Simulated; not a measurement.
## Structure optimisation: cadmium, dhcp

These are results of DFT, RPBE, plane waves (420 eV) with PAW, scalar-relativistic, not measurements. The PAW files were generated under PBE, with cores re-solved for the functional.

k-point mesh 12×12×3, Fermi-Dirac smearing 0.1 eV, no spin polarisation. Cell and atoms relax.

Starting structure:

```yaml
crystal:
  lattice:
    - [3.1252932589, 0.0, 0.0]
    - [-1.5626466294, 2.7065833565, 0.0]
    - [0.0, 0.0, 10.2072077835]
  atoms:
    - { symbol: Cd, position: [0.0, 0.0, 0.0] }
    - { symbol: Cd, position: [0.0, 0.0, 0.5] }
    - { symbol: Cd, position: [0.3333333333, 0.6666666667, 0.25] }
    - { symbol: Cd, position: [0.6666666667, 0.3333333333, 0.75] }
hamiltonian:
  xc: rpbe
  pseudopotentials:
    kind: paw
    paw:
      Cd: "pseudopotentials/Cd.paw"
basis:
  ecutwfc: 420
  fft_grid_basis: typed
kpoints:
  mp_grid: { grid: [12, 12, 3], shift: [0, 0, 0] }
magnetization:
  spin_polarized: false
scf:
  occupations: { method: fermi_dirac, width: 0.1 }
relax:
  max_steps: 60
  f_tol: 0.01
  cell: {}
output:
  write_density: true
  write_potential: true
  elf: true
  volumetric_format: npy
```

The pressure at the start is 5.3 GPa. By how much does the volume change?

From 21.59 to 24.35 Å³ per atom, 12.8 %. The final cell has a = 3.250 Å, c = 10.649 Å (c/a = 3.277).

How much energy does the relaxation gain?

39.4 meV per atom.

Path of the relaxation (the plane waves are chosen anew near the end, which can shift the energy a little):

```tsv
step	E − E(final) (meV/atom)	V (Å³/atom)	P (GPa)	max force (eV/Å)
0	39.44	21.585	5.29	0.000
1	0.90	24.414	-0.08	0.000
2	0.85	24.364	-0.02	0.000
3	0.82	24.326	0.03	0.000
4	0.80	24.322	0.04	0.000
5	0.81	24.354	0.00	0.000
6	0.00	24.354	-0.02	0.000
```

Run time: the RPBE relaxation behind this (4 atoms in its input) took 13 s (wall time) on 2 threads of Intel Xeon 6975P-C (Granite Rapids). Command: `dft run input.yaml --threads 2 --pin off --max-ram 5120MiB --backend cpu --events-out ev --progress --plain --runs-dir out`. The host was shared, so the time is rough. The program was a development build.
